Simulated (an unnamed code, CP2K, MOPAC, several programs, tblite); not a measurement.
Energy against volume for RbAgI2 as one 4-atom ordering (R-3m) on the rocksalt lattice, at fixed shape and fractional coordinates, computed by several methods (PBE and r2SCAN, where shown, with plane waves in the unnamed code); the cell shown is that of r2SCAN. With free coordinates or axes held, a curve is too stiff, and on another method's shape its minimum isn't the method's own volume. The symmetry is R-3m (No. 166, trigonal); conventional cell a = 4.671 Å, c = 24.011 Å, 37.81 Å³ an atom. Rb is surrounded by 6 I at 3.61 Å; Ag is surrounded by 6 I at 3.14 Å; I is surrounded by 3 Ag at 3.14 Å and 3 Rb at 3.61 Å. No spin polarisation. The prototype was imposed, so other structures may be more stable. Energies count from each curve's lowest point; fits are third-order Birch-Murnaghan.

```cif
data_structure
_symmetry_space_group_name_H-M 'R-3m:H'
_symmetry_Int_Tables_number 166
_cell_length_a 4.6714
_cell_length_b 4.6714
_cell_length_c 24.0108
_cell_angle_alpha 90.000
_cell_angle_beta 90.000
_cell_angle_gamma 120.000
_cell_volume 453.76
loop_
_atom_site_label
_atom_site_type_symbol
_atom_site_symmetry_multiplicity
_atom_site_Wyckoff_symbol
_atom_site_fract_x
_atom_site_fract_y
_atom_site_fract_z
_atom_site_occupancy
Rb1 Rb 3 a 0.00000 0.00000 0.00000 1
Ag1 Ag 3 b 0.33333 0.66667 0.16667 1
I1 I 6 c 0.00000 0.00000 0.23326 1
```

Q: GFN2-xTB (tblite), on the shape of the cell shown, as a cluster of 108 atoms at the zone centre, gives

| V (Å³/atom) | E (meV/atom) |
| --- | --- |
| 33.276 | 45.85 |
| 35.544 | 9.36 |
| 37.813 | 0.00 |
| 40.082 | 9.06 |
| 42.351 | 30.94 |

What equilibrium volume and bulk modulus follow?

A: V₀ = 37.69 Å³ an atom and B₀ = 22 GPa.

PBE/SZV (CP2K), on the shape of the cell shown:
```tsv
V (Å³/atom)	E (meV/atom)
33.276	191.05
35.544	94.27
37.813	37.22
40.082	8.50
42.351	0.00
```
The lowest point is an end point, so the minimum isn't bracketed.

Q: PBE/DZVP (CP2K), on the shape of the cell shown, gives
```csv
V (Å³/atom),E (meV/atom)
33.276,73.77
35.544,24.12
37.813,2.33
40.082,0.00
42.351,11.22
```
What equilibrium volume and bulk modulus follow?

A: V₀ = 39.25 Å³ an atom and B₀ = 19 GPa.

Q: PM7 (MOPAC), on the shape of the cell shown, as a cluster of 108 atoms at the zone centre, gives
```tsv
V (Å³/atom)	E (meV/atom)
33.276	89.51
35.544	22.13
37.813	0.00
40.082	6.56
42.351	34.76
```
What equilibrium volume and bulk modulus follow?

A: V₀ = 38.27 Å³ an atom and B₀ = 33 GPa.

light PBE (260 eV, its own mesh), on the shape of the cell shown:
```csv
V (Å³/atom),E (meV/atom)
34.788,66.63
36.301,62.32
37.813,32.77
39.326,0.00
40.838,17.73
42.351,16.04
```
The points scatter about a smooth fit, as a low cutoff and a light mesh can make them, so no fit is quoted.

Wall time of the runs, where recorded: PBE single point in the unnamed code (6 runs, 4 atoms), 0.69 to 1.1 s each on 2 threads. They ran on Arm Neoverse V1. The times give a sense of scale. The hosts were shared with other jobs. The unnamed code was a development build.
